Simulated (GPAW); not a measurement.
GaF:

```
CELL_PARAMETERS angstrom
0.00000 2.57696 2.57696
2.57696 0.00000 2.57696
2.57696 2.57696 0.00000
ATOMIC_POSITIONS crystal
Ga 0.25000 0.25000 0.25000
F 0.00000 0.00000 0.00000
```

The cell was built by a generator and needn't be a form met in nature.

| Property | Result |
| --- | --- |
| Program | GPAW 26.7.0 |
| Task | relaxation of cell and atoms |
| Functional | revPBE |
| Dispersion | D4 |
| Potentials or basis | the program's PAW data sets (release 1.2.1) made for this functional |
| Cutoff | 800 eV |
| Basis | pw |
| k mesh | 9 × 9 × 9 |
| Occupations | fermi-dirac, width 0.05 eV |
| Spin | no spin polarisation |

At the start: pressure 11.9 GPa; volume 17.11 Å³/atom.

How do energy, volume and symmetry change on relaxing?

Over 14 steps the energy falls by 294.8 meV/atom and the volume is 22.09 Å³/atom (+29.1 %); space group F-43m (No. 216, to 0.05 Å).

Step by step:
```csv
step,energy change (eV),largest force (eV/Å),pressure (GPa),volume (Å³)
1,0.0000,0.0000,11.88,34.23
2,-0.0500,0.0000,10.60,34.88
3,-0.1337,0.0000,8.57,36.17
4,-0.2380,0.0000,8.25,38.06
5,-0.4424,0.0000,14.20,40.64
6,-0.5906,0.0000,-0.57,44.58
7,-0.5906,0.0000,-0.56,44.57
8,-0.5906,0.0000,-0.53,44.55
9,-0.5904,0.0000,-0.48,44.51
10,-0.5905,0.0000,-0.42,44.46
11,-0.5904,0.0000,-0.35,44.40
12,-0.5902,0.0000,-0.26,44.33
13,-0.5899,0.0000,-0.16,44.26
14,-0.5895,0.0000,-0.04,44.17
```

Final structure:
```
Ga F
1.0
     0.00000    2.80570    2.80570
     2.80570    0.00000    2.80570
     2.80570    2.80570    0.00000
Ga F
1 1
Direct
  0.25000 0.25000 0.25000
  0.00000 0.00000 0.00000
```

Caveat: the data sets keep Ga 3d, Li 1s and Be 1s frozen, and some such compounds lay over 1.5 % in volume off other programs; the real-space grid changes only in steps as the cell moves; the volume moved by over 15 % at a fixed basis, so the end points are rough.

The revPBE+D4 cell relaxation behind this (2 atoms in its input) needed 6.9 min (wall time) on one thread of Arm Neoverse V2. The host was shared, so the time is rough.
